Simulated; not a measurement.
Input

```yaml
crystal:
  lattice:
    - [2.8837471341, 0.0, 0.0]
    - [-1.441873567, 2.4973982762, 0.0]
    - [0.0, 0.0, 4.70915907]
  atoms:
    - { symbol: Au, position: [0.3333333333, 0.6666666667, 0.25] }
    - { symbol: Au, position: [0.6666666667, 0.3333333333, 0.75] }
hamiltonian:
  xc: r2scan
  pseudopotentials:
    kind: paw
    paw:
      Au: "pseudopotentials/Au.paw"
basis:
  ecutwfc: 500
  fft_grid_basis: typed
kpoints:
  mp_grid: { grid: [13, 13, 7], shift: [0, 0, 0] }
magnetization:
  spin_polarized: false
scf:
  occupations: { method: fermi_dirac, width: 0.1 }
relax:
  max_steps: 60
  f_tol: 0.01
  cell: {}
```

Terminal output

```
Engine: dft, x86_64-unknown-linux-gnu
Pseudopotentials: kind: paw
Pseudopotential: Au, paw, valence charge 19, recommended cutoff 500 eV (meta_gga) 
Functional definition: r2SCAN
  parameter k0 = 0.174
  parameter k1 = 0.065
  parameter a1 = 4.9479
  exchange = r2scan_x(k0 = k0, k1 = k1, a1 = a1)
  correlation = r2scan_c
Crystal: 2 atoms, lattice volume = 33.915 Å³
Basis set: ecut = 500 eV, 845 PW (Γ), exchange–correlation on 96×96×144 points (64 copies of the dense FFT grid, shifted against one another)
Bands: 23, of which v1, the nominal top of the filled ones, is band 19 counted from 1 (18 counted from 0)
Symmetry: 24 space group operations
Space group: P63/mmc (ITA 194), of the structure as read, at distance tolerance 3.2e-5 Å
k-points: 84 of 1183
Non-local potential: Au, projectors of the file, l = 0: 3, l = 1: 2, l = 2: 2, l = 3: 1
PAW form: soft (Blöchl's): semilocal exchange-correlation on the pseudo side does not see the compensation charge
PAW frozen core: Au, regenerated for the run's functional (the file was generated under x = pbe(κ = 0.804, μ = 0.2195149727645171), c = pbe(β = 0.06672455060314922))
PAW one-centre angular grid: Au, 590 points (default); XC on 160 Gauss nodes
Initial density: superposition of atomic densities (neutral atoms: chi_scale 0, normalization atom), corrected by the library's trained network
Initial wavefunctions: pseudopotential atomic-orbital guess
Functional: x = r2scan, c = r2scan; τ floored in thin density (d = 2e-4 eV/Å³)
SCF iter   1: F=—  HF=-26327.012058 eV  |F-HF|=—  |Δ(HF+E_count)|=         —  Δρ=1.45e-2  dr2=7.13e-2  dr2_τ=6.20e-3  ethr=1.77e-3  ⟨swp⟩=4.8  Hψ=7332  notcnv=0
SCF iter   2: F=—  HF=-26326.998202 eV  |F-HF|=—  |Δ(HF+E_count)|=   1.39e-2  Δρ=6.02e-3  dr2=1.13e-2  dr2_τ=1.93e-3  ethr=1.88e-4  ⟨swp⟩=2.0  Hψ=3286  notcnv=0
SCF iter   3: F=—  HF=-26326.998656 eV  |F-HF|=—  |Δ(HF+E_count)|=   4.53e-4  Δρ=2.07e-3  dr2=1.11e-3  dr2_τ=5.30e-5  ethr=2.96e-5  ⟨swp⟩=2.0  Hψ=2664  notcnv=0
SCF iter   4: F=—  HF=-26326.999036 eV  |F-HF|=—  |Δ(HF+E_count)|=   3.80e-4  Δρ=5.78e-4  dr2=7.37e-5  dr2_τ=6.19e-6  ethr=2.92e-6  ⟨swp⟩=2.0  Hψ=3528  notcnv=0
SCF iter   5: F=—  HF=-26326.999076 eV  |F-HF|=—  |Δ(HF+E_count)|=   4.02e-5  Δρ=1.79e-4  dr2=1.23e-5  dr2_τ=6.63e-7  ethr=1.94e-7  ⟨swp⟩=2.5  Hψ=3354  notcnv=0
SCF iter   6: F=—  HF=-26326.999076 eV  |F-HF|=—  |Δ(HF+E_count)|=   4.16e-7  Δρ=3.44e-5  dr2=3.92e-7  dr2_τ=1.08e-8  ethr=3.24e-8  ⟨swp⟩=2.0  Hψ=2833  notcnv=0
SCF iter   7: F=-26326.999076 eV  HF=-26326.999076 eV  |F-HF|=1.13e-8  |Δ(HF+E_count)|=   1.79e-7  Δρ=9.42e-6  dr2=3.04e-8  dr2_τ=3.55e-9  ethr=2.63e-10  ⟨swp⟩=4.6  Hψ=6621  notcnv=0
...
SCF iter   4: F=-26327.025070 eV  HF=-26327.025070 eV  |F-HF|=2.87e-10  |Δ(HF+E_count)|=   1.87e-8  Δρ=1.05e-6  dr2=1.90e-10  dr2_τ=1.36e-10  ethr=2.87e-11  ⟨swp⟩=3.0  Hψ=7189  notcnv=0
SCF 7 converged in 4 iterations: F = -26327.025070 eV  dr2 = 1.90e-10
relax step   7: F+E_penalty+E_count = -26327.02507025 eV  Δ(F+E_penalty+E_count) = -6.497e-7 eV  max|allowed force component| = 4.626e-17 eV/Å  Δτ_max = 0.0000 Å  P = +0.001 GPa  Ω = 35.113 Å³  energy of the carried Pulay correction = -3.021e-6 eV  (4 SCF iters, dr2 threshold 1.09e-8 eV, accepted)
iter 1 solved again at ethr=3.09e-10 eV; its pass at ethr=3.10e-3 eV (dr2=1.17e-7 eV) is discarded
SCF iter   1: F=—  HF=-26327.025069 eV  |F-HF|=—  |Δ(HF+E_count)|=         —  Δρ=1.85e-6  dr2=2.71e-10  dr2_τ=5.98e-10  ethr=3.09e-10  ⟨swp⟩=4.2  Hψ=14454  notcnv=0
SCF iter   2: F=—  HF=-26327.025069 eV  |F-HF|=—  |Δ(HF+E_count)|=  9.46e-11  Δρ=1.04e-6  dr2=1.23e-10  dr2_τ=5.57e-11  ethr=1.00e-12  ⟨swp⟩=2.1  Hψ=3493  notcnv=0
SCF iter   3: F=-26327.025069 eV  HF=-26327.025069 eV  |F-HF|=7.28e-12  |Δ(HF+E_count)|=  2.33e-10  Δρ=2.26e-7  dr2=1.29e-11  dr2_τ=5.12e-12  ethr=1.00e-12  ⟨swp⟩=4.1  Hψ=9179  notcnv=0
SCF 8 converged in 3 iterations: F = -26327.025069 eV  dr2 = 1.29e-11
relax step   8: F+E_penalty+E_count = -26327.02506924 eV  Δ(F+E_penalty+E_count) = +1.011e-6 eV  max|allowed force component| = 5.551e-17 eV/Å  Δτ_max = 0.0000 Å  P = +0.001 GPa  Ω = 35.113 Å³  stress off target by 4.09e-3 GPa  SCF on the basis re-selected at this cell (its energy is not comparable with the rows above)  (3 SCF iters)
basis re-selected at this cell: Δ(F+E_penalty+E_count) = +1.011e-6 eV, ΔP = -0.000 GPa vs the last step (what re-selecting the basis moved, of the pressure what is left beyond the Pulay correction that the steps carried, after the strain that the cell walked since its last selection, with what the two solves' SCF thresholds leave and, on support functions, any second-order correction that the steps lacked; it is no measure of the basis error at this ecutwfc). This SCF's stress stands 4.09e-3 GPa from its target on what of the cell is left free (relax.cell.stress_tol is 5.00e-2 GPa) and its largest allowed force component is 5.55e-17 eV/Å (relax.f_tol is 1.00e-2 eV/Å): within both
SCF converged after 3 iterations
Free energy (F): -26327.025069 eV
Harris-Foulkes:  -26327.025069 eV  (|F-HF|=7.28e-12)
Internal energy: -26327.010411 eV  (E = F + TS)
E sigma→0 (E₀):  -26327.017740 eV
Entropy (-TS):   -0.014658 eV (-7.329 meV/atom)
Fermi energy:    19.595319 eV
--- Per-component energies (eV) ---
  E_band       = -478.217607
  E_kinetic    = 1210.556536
  E_local      = -3510.656915  (includes V_loc(G=0)·N_el)
  E_nonlocal   = 151.970181
  E_hartree    = 1495.982634
  E_xc         = -435.901720
  E_vxc        = -613.058117  (∫ρ·V_xc dr)
  E_paw        = -19462.601351  (= ΣΔE_a)
  E_vpaw       = -750.828396  (= ΣTr[D̂ρ^β])
  E_aug_tail   = 0.001412  (compensation charges beyond the density's cutoff)
  E_vtau       = 41.832243  (kinetic-family band-sum trace: ∫τ·v_τ [+ j·A + Jᵃ·Aᵃ] dr)
  E_ewald      = -5776.008542
  E_core_change = -0.352647  (= ΣΔE_core)
  E_smearing   = -0.014658  (= −TS)
  E_closure    = 0.000000  (closes the sum)
  Σ components = -26327.025069   (vs F -26327.025069, Δ=0.00e0)
--- Forces (eV/Å), atoms counted from 1 ---
  atom   1  Au    -0.00000000    -0.00000000    -0.00000000
  atom   2  Au     0.00000000     0.00000000     0.00000000
  max |Σ_I F_I| component: 4.63e-18 eV/Å
--- Stress (GPa, compression-positive) ---
       -0.000652       0.000000      -0.000000
        0.000000      -0.000652      -0.000000
       -0.000000      -0.000000       0.004092
  P = ⅓ Tr σ = 0.0009 GPa (0.009 kbar)
--- Relaxed structure (6 steps of the walk, 5 accepted, 2 SCFs on fresh bases) ---
  F+E_penalty+E_count = -26327.02506924 eV   max|allowed force component| = 5.551e-17 eV/Å   (the final SCF, on the basis selected at the relaxed cell)
  cell:  # Å, volume = 35.1130 Å³
    - [2.8910946024538515, -2.8941148143194712e-11, 1.742706441652359e-29]
    - [-1.445547301201862, 2.503761370483579, -1.5076338876390557e-18]
    - [3.735881866713184e-34, -2.8428336256187623e-18, 4.850796467642269]
  atoms:
    - { symbol: Au, position: [0.33333333333333337, 0.6666666666666666, 0.25] }
    - { symbol: Au, position: [0.6666666666666667, 0.33333333333333337, 0.75] }
```

Command:

```sh
dft run input.yaml --threads 1 --pin off --max-ram 3584MiB --backend cpu --events-out ev --progress --plain --runs-dir out
```

On 1 thread of Intel(R) Xeon(R) Platinum 8259CL CPU @ 2.50GHz (Skylake/Cascade Lake) (shared host) this took about 69 s of wall time and 68 s of CPU time.
